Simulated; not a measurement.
All numbers below come from an electronic-structure code, DFT PBE, scalar-relativistic, plane waves, PAW. All cells share a 420 eV cutoff and Γ-centred k meshes spaced at most about 0.3 Å⁻¹ (about 0.25 or finer for metals, 2π included). No spin polarisation.

Each guess is relaxed in cell and atoms at zero pressure, on a coarse mesh first where it starts far from rest and then on a converged one. The steps can't lower the symmetry of the start, but it can rise. Energies are static (0 K, no zero-point motion).

Two unrelaxed guesses for BiSb3O2:

A.

```
Sb Bi O
1.0
     0.00000    5.40945    5.40945
     5.40945    0.00000    5.40945
     5.40945    5.40945    0.00000
Sb Bi O
6 2 4
Direct
  0.12500 0.12500 0.12500
  0.12500 0.12500 0.62500
  0.12500 0.62500 0.12500
  0.62500 0.12500 0.12500
  0.50000 0.50000 0.50000
  0.75000 0.75000 0.75000
  0.00000 0.00000 0.00000
  0.25000 0.25000 0.25000
  0.62500 0.62500 0.62500
  0.62500 0.62500 0.12500
  0.62500 0.12500 0.62500
  0.12500 0.62500 0.62500
```

B.

```
Sb Bi O
1.0
     5.88436    0.00000    0.00000
     0.00000    5.88436    0.00000
     0.00000    0.00000    7.94034
Sb Bi O
3 1 2
Direct
  0.00000 0.50000 0.50000
  0.50000 0.00000 0.50000
  0.50000 0.50000 0.50000
  0.00000 0.00000 0.00000
  0.00000 0.00000 0.84455
  0.00000 0.00000 0.15545
```

Problem. Where do they end, and which end is lower?

Solution. B ends lower, by 0.56 eV/atom. A: Fd-3m at 26.4 Å³/atom → Fd-3m at 37.8 Å³/atom; B: P4/mmm at 45.8 Å³/atom → P4/mmm at 34.9 Å³/atom. The shortest distance is 2.64 Å (Bi–Sb and Sb–O) in the end of A and 2.11 Å (Bi–O) in the end of B. The end of B holds Sb–Sb nets (shortest 2.82 Å); in the end of A the shortest Sb–Sb distance is 4.31 Å. End of A. Conventional cell: a = 12.195 Å. Around Sb on a site of symmetry -3m lie 2 Bi at 2.64 Å; around Bi lie 4 Sb at 2.64 Å; O is surrounded by 2 Sb at 2.64 Å; 1 more site not described. End of B. Conventional cell: a = 5.648 Å, c = 6.567 Å. Sb on a site of symmetry mmm is surrounded by 2 Sb at 2.82 Å and 4 O at 3.06 Å; Bi is surrounded by 2 O at 2.11 Å; O has 1 Bi at 2.11 Å, 1 O at 2.34 Å and 4 Sb at 3.06 Å; 1 more site not described.

Ends held by symmetry can be saddle points. Neither end is the lowest form computed: that has space group P6/mmm (No. 191) and lies 0.95 eV/atom below the better end. Even the lowest of the cells shown lies +0.60 eV/atom against the elements. Weakly bound directions are ill-defined at this level, which has no dispersion term (P4/mmm), and this can change margins and order among such cells. These runs have no spin–orbit coupling, which can matter for Bi and Sb. Some types were kept out of the candidates beforehand, so the set may lack a known form.
